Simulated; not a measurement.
Theory: DFT PBE, scalar-relativistic, plane waves, PAW. All cells share a 420 eV cutoff and Γ-centred k meshes spaced at most about 0.3 Å⁻¹ (about 0.25 or finer for metals, 2π included). No cell keeps a magnetic moment.

Each guess is relaxed in cell and atoms at zero pressure, on a coarse mesh first where it starts far from rest and then on a converged one. The steps can't lower the symmetry of the start, but it can rise. Energies are static (0 K, no zero-point motion).

Two unrelaxed guesses for IrF:

Guess 1. (collinear spin from parallel moments)

```
CELL_PARAMETERS angstrom
2.60379 0.00000 0.00000
-1.30189 2.25495 0.00000
0.00000 0.00000 4.41548
ATOMIC_POSITIONS crystal
Ir 0.66667 0.33333 0.00000
F 0.00000 0.00000 0.50000
```

Guess 2. (collinear spin from parallel moments)

```
CELL_PARAMETERS angstrom
2.60481 0.00000 0.00000
0.00000 2.60481 0.00000
0.00000 0.00000 3.21180
ATOMIC_POSITIONS crystal
Ir 0.50000 0.50000 0.50000
F 0.00000 0.00000 0.00000
```

Question: Do they relax into the same structure? If not, which is lower?

Answer: No. Guess 1 ends lower, by 246 meV/atom. Guess 1: P-6m2 at 13.0 Å³/atom → P-6m2 at 12.6 Å³/atom; Guess 2: P4/mmm at 10.9 Å³/atom → P4/mmm at 12.9 Å³/atom. Counting F atoms around Ir (those within 1.25 times the shortest such distance or 1.15 times the sum of covalent radii; the shortest distance is added where it is long for a bond), the end of guess 1 has Ir 6 from 2.6 Å and the end of guess 2 has Ir 8 from 2.7 Å. End of guess 1. Conventional cell: a = 2.644 Å, c = 4.149 Å. Ir has 6 F at 2.58 Å and 6 Ir at 2.64 Å; F is surrounded by 6 Ir at 2.58 Å and 6 F at 2.64 Å. End of guess 2. Conventional cell: a = 2.530 Å, c = 4.035 Å. Ir has 4 Ir at 2.53 Å and 8 F at 2.70 Å; around F lie 4 F at 2.53 Å and 8 Ir at 2.70 Å.

Ends held by symmetry can be saddle points. Neither end is the lowest form computed: that has space group P6/mmm (No. 191) and lies 0.73 eV/atom below the better end. Even the lowest of the cells shown lies +0.31 eV/atom against the elements. These runs have no spin–orbit coupling, which can matter for Ir. Some structure types and database cells were kept out of the candidates from the start, so a known form may be missing.
